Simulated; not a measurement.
Runs of the program on PtS. Symmetry: Fm-3m, No. 225, cubic system. Conventional cell: a = 5.335 Å, b = 5.335 Å, c = 5.335 Å, α = 90.00°, β = 90.00°, γ = 90.00°. Pt (site symmetry m-3m) is surrounded by 6 S at 2.67 Å. S (site symmetry m-3m) is surrounded by 6 Pt at 2.67 Å. The cell comes from a database or a generator and needn't be the stable form of this composition.

```tsv
level	gap on the mesh (eV)	pressure (GPa)	relaxed volume (Å³/atom)
PBE+D3(BJ)	none	0.0	15.55
PBE+D3(BJ)-ATM	none	0.0	(a)
PBE	none	0.0	16.12
PBE+D4	none	0.0	15.60
```

Alike in all rows: task relaxation of cell and atoms; potentials or basis built-in PAW; no spin polarisation; cell relaxed; k mesh 9 × 9 × 9; cutoff (eV) 420; smearing fermi-dirac 0.05 eV.

Q: Fill in the values left out.

A: (a) 15.66.

Caveats: the volume moved by over 15 %; the plane-wave basis is chosen anew once the cell has moved, so the energies of steps on either side of that aren't comparable; pairwise dispersion overbinds metals, which lowers pressure and volume (some runs).

A k mesh can miss the band edges, and the runs leave out spin-orbit coupling on Pt.

A gap of «none» marks a metal or a gap under the smearing width.

Timing: 4 timed runs behind this (inputs of 2 atoms) needed 4.1 to 5.6 s of wall time each, on 2 threads of Arm Neoverse V1. For example: PBE cell relaxation, 4.1 s; PBE+D3(BJ) cell relaxation, 4.9 s; PBE+D4 cell relaxation, 5.6 s. Each time covers all that its run computed. The hosts were shared, and the program was a development build.
